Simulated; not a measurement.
All numbers below come from DFT PBE, scalar-relativistic, plane waves, PAW. Settings: cutoff 420 eV, Γ-centred meshes spaced at most about 0.3 Å⁻¹, and about 0.25 Å⁻¹ or finer for metals (2π included), Gaussian smearing. No spin polarisation in the final relaxations.

All energies are static (0 K, no zero-point motion).

Two forms of Y2SiF2 were relaxed alike.

1.

```
Y Si F
1.0
     3.80606    0.00000    0.00000
    -1.90303    3.29615    0.00000
     0.00000    0.00000   19.55301
Y Si F
4 2 4
Direct
  0.66667 0.33333 0.91182
  0.33333 0.66667 0.41182
  0.33333 0.66667 0.08818
  0.66667 0.33333 0.58818
  0.00000 0.00000 0.50000
  0.00000 0.00000 0.00000
  0.33333 0.66667 0.64290
  0.33333 0.66667 0.85710
  0.66667 0.33333 0.14290
  0.66667 0.33333 0.35710
```

2.

```
Y Si F
1.0
     3.76054   -5.85673    0.00000
     3.76054    5.85673    0.00000
     0.00000    0.00000    3.21639
Y Si F
2 1 2
Direct
  0.29168 0.29168 0.50000
  0.70832 0.70832 0.50000
  0.00000 0.00000 0.00000
  0.60266 0.39734 0.00000
  0.39734 0.60266 0.00000
```

Question: Which would you expect to be lower, and how large is the difference?

Answer: Cell 1 is lower, by 0.54 eV/atom. Cell 1 has space group P6_3/mmc (No. 194), 24.5 Å³/atom and no gap on its mesh; cell 2 has space group Cmmm (No. 65), 28.3 Å³/atom and no gap. The shortest distance is 2.44 Å (Y–F) in cell 1 and 2.41 Å (F–F) in cell 2. In cell 1, around Y lie 3 F at 2.44 Å and 3 Si at 2.79 Å; around Si lie 6 Y at 2.79 Å; F has 3 Y at 2.44 Å. In cell 2, Y is surrounded by 4 F at 2.55 Å, 2 Si at 2.72 Å and 3 Y at 3.13–3.22 Å; Si has 4 Y at 2.72 Å and 2 Si at 3.22 Å; F is surrounded by 1 F at 2.41 Å and 4 Y at 2.55 Å. Both come from invented guesses. A third cell relaxed alike, in P-3m1, lies 135 meV/atom below the lower of the two.

No dispersion correction is applied, so the spacing and binding between layers, chains or molecules are poorly described (P6_3/mmc, Cmmm), and this can change margins and order among such cells. The zero gap of Cmmm may come from the functional, which often closes small gaps, or the cell may be a true semimetal. Cells relaxed within their symmetry can be saddle points.

Time and hardware: 3 of the runs behind this (PBE cell relaxation; inputs of 5 to 10 atoms) took 75 s to 1.8 min of wall time each, on one thread of Arm Neoverse N1. Launch command: `dft run input.yaml --threads 1 --pin off --max-ram 2560MiB --backend cpu --events-out ev --progress --plain --runs-dir out`. The hosts were shared with other jobs. The program was a development build.
